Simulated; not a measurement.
# HfS with and without relativity

```
Hf S
1.0
     3.39755    0.00000    0.00000
    -1.69877    2.94236    0.00000
     0.00000    0.00000    3.45254
Hf S
1 1
Cartesian
  0.0000 0.0000 0.0000
  1.6988 0.9808 1.7263
```

The cell comes from a relaxation on PAW files under the same functional, begun from a database entry that needn't be the ground state.

All-electron LAPW under PBE, with a Γ-centred 14×14×12 k mesh, Fermi–Dirac smearing of 0.05 eV, no spin polarisation. The basis error target is 0.5 meV/atom. The same cell is solved at each level of relativity (Schrödinger's equation, the scalar-relativistic one, Dirac's), and each level may then relax the cell.

The elements are taken as Hf hcp, S S6 rings, each relaxed on PAW files under the same functional and computed by the same method as the compound; zero-point and thermal terms are left out. PBE lacks dispersion, which leaves layered or molecular solids underbound, be they references or the compound itself. S6 rings stand in for α-S8. Formation energies keep the scalar-relativistic cells of compound and elements, so at the other levels neither side is at rest.

| level | P at the cell (GPa) | gap (eV) | ΔE(formation) at the fixed cells (eV/atom) | relaxed V (Å³/atom) |
| --- | --- | --- | --- | --- |
| scalar-relativistic | 0.06 | 0.00 | -1.526 | 17.27 |
| non-relativistic | ? | 0.00 | -1.722 | 18.03 |
| with spin–orbit coupling | -0.19 | 0.00 | – | 17.24 |

Fill in "P at the cell (GPa)" for the row "non-relativistic".

6.58.

Does scalar relativity shrink or swell this crystal?

It shrinks it by 4.2 % in volume against the non-relativistic cell.

How do the Löwdin populations move when relativity is switched off?

Hf 6s 0.57 → 0.51, Hf 5d 3.26 → 3.31 electrons an atom. The projections hold only the shells that the free atoms fill, so charge of other character is partly counted to these shells and partly left out.

Time and hardware: 6 timed runs behind this (inputs of 2 atoms) took 53 s to 15 min of wall time each (median 2.7 min), on 2 threads of Arm Neoverse V1. Launch command: `dft run input.yaml --threads 2 --pin off --max-ram 5120MiB --backend cpu --events-out ev --progress --plain --runs-dir out`. The hosts were shared with other jobs. The program was a development build.
